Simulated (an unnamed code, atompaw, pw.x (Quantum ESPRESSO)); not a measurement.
molybdenum (Mo): does the PAW (atompaw) potential hold in the solid?

Mo (Z = 42), PAW, made with atompaw 4.2.0.5 (PBE, scalar-relativistic). Core [Kr], reference 4d5 5s1 5p0. Waves: 5s (bound): rc 3.00 bohr; 5s channel at 1 Ry: rc 3.00 bohr; 5p (bound, empty): rc 3.00 bohr; 5p channel at 0.4 Ry: rc 3.00 bohr; 4d (bound): rc 3.00 bohr; 4d channel at 3.65 Ry: rc 3.00 bohr. Local part: bessel scheme, radius 2.05 bohr. Core correction: smooth core density matched at 2.35 bohr. Augmentation charge: besselshape compensation charge, radius 2.85 bohr; PAW radius 3.00 bohr; waves and projectors: custom rrkj gramschmidtortho.

Atomic tests: cutoffs needed: 10 Ry and 18 Ry (the cutoffs (Ry, on a coarse ladder) from which the occupation-weighted sum of valence levels, in a spherical-Bessel basis at the reference potential, stays within 10 and 1 mRy of its value at 400 Ry); ghost test: no extra level below or beside the all-electron valence levels (s, p, d, f tested) (spherical-Bessel basis up to 400 Ry, 20 bohr box); lowest eigenvalue of the overlap operator: 0.44 (s channel).

Crystal test: bcc Mo in pw.x 7.5, no spin, 15³ k-points, Fermi–Dirac smearing 0.01 Ry, cutoffs 40/400 Ry. The reference is all-electron LAPW (unnamed code) with the same functional, mesh and smearing; V0 and B0 come from Birch–Murnaghan fits to the pressures at five volumes. Errors are pseudo minus all-electron; Δ is the rms difference of the E(V) curves that follow from these fits, minima aligned, over ±6 % about the mean V0. Mesh and smearing are coarse, so the numbers serve the comparison and aren't converged zero-temperature values; the lattice is a test structure that the element need not adopt.

All-electron: a0 = 3.162 Å (V0 = 15.80 Å³/atom), B0 = 259.2 GPa.

Q: How far does the potential miss the all-electron equation of state?

A: mean pressure error (GPa): +6.04; a0 (Å): 3.186; a0 error (%): +0.76; B0 error (%): -3.1; Δ (meV/atom): 20.3. The largest radius (3.00 bohr) exceeds half the bond length (2.59 bohr), so the spheres overlap, which is one possible source of error among others. This is a poor potential for the solid.

```csv
V (Å³/atom),P all-electron (GPa),P pseudo (GPa)
15.012,14.82,21.72
15.407,6.93,13.37
15.802,-0.00,6.00
16.197,-6.08,-0.47
16.592,-11.41,-6.18
```

Q: At the middle volume, how do free energy and pressure move when the wave cutoff is lowered (ecutrho held at 400 Ry)?

A:

| cutoff (Ry) | shift of F (meV/atom) | shift of P (GPa) |
| --- | --- | --- |
| 18 | +3.4 | -0.03 |
| 24 | +1.0 | +0.00 |
| 32 | +0.2 | +0.01 |

The run at the middle volume (120 k-points, 9 iterations) took about 21 s on one core of a shared host (Intel(R) Xeon(R) Processor @ 2.60GHz, 24 threads, 32 GiB, load 10).
